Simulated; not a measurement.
ZnO: rattling a relaxed structure

The structure comes from a generated guess, relaxed at this level; another structure or a mixture of phases may lie lower.

Computed with DFT PBE, scalar-relativistic, plane waves, PAW. Settings: cutoff 420 eV, Γ-centred mesh 8×4×6 on the computed 12-atom cell, Gaussian smearing of 0.02 eV; no spin polarisation.

The cell below (12 atoms, space group Pmmn (No. 59)) is relaxed within its symmetry.

```cif
data_structure
_symmetry_space_group_name_H-M 'P 1'
_symmetry_Int_Tables_number 1
_cell_length_a 3.3500
_cell_length_b 10.1517
_cell_length_c 4.7518
_cell_angle_alpha 90.000
_cell_angle_beta 90.000
_cell_angle_gamma 90.000
_cell_volume 161.60
loop_
_atom_site_label
_atom_site_type_symbol
_atom_site_fract_x
_atom_site_fract_y
_atom_site_fract_z
_atom_site_occupancy
Zn1 Zn 0.50000 0.85147 0.10749 1
Zn2 Zn 0.50000 0.14853 0.10749 1
Zn3 Zn 0.00000 0.00000 0.61131 1
Zn4 Zn 0.50000 0.50000 0.38869 1
Zn5 Zn 0.00000 0.35147 0.89251 1
Zn6 Zn 0.00000 0.64853 0.89251 1
O1 O 0.50000 0.00000 0.37433 1
O2 O 0.00000 0.84804 0.87196 1
O3 O 0.00000 0.15196 0.87196 1
O4 O 0.50000 0.34804 0.12804 1
O5 O 0.50000 0.65196 0.12804 1
O6 O 0.00000 0.50000 0.62567 1
```

For the test it was strained at random (σ = 1.5 % a component), the atoms were moved at random (σ = 0.15 Å), and all was relaxed again on a coarse 4×4×2 mesh (in the run’s order of axes) with 0.10 eV smearing, with no symmetry imposed.

Question: What happens?

Answer: It returns, within 1 meV/atom of the unmoved cell on that mesh and with the same symmetry when read at 0.1 Å (P2/c at 0.01 Å, so small strains and shifts remain). So it is stable against the distortions that fit this cell and that this random move excites. Modes that don't fit the cell aren't tested.

Wall time of the runs with 12 atoms in the input, where recorded: PBE single point, 4.1 s; PBE cell relaxation (2 runs), 29 to 42 s each. They ran on 4 threads of Arm Neoverse V1. Launch command: `dft run input.yaml --threads 4 --pin off --max-ram 8192MiB --backend cpu --events-out ev --progress --plain --runs-dir out`. The times give a sense of scale, and aren't a controlled comparison. The hosts were shared with other jobs. The program was a development build.
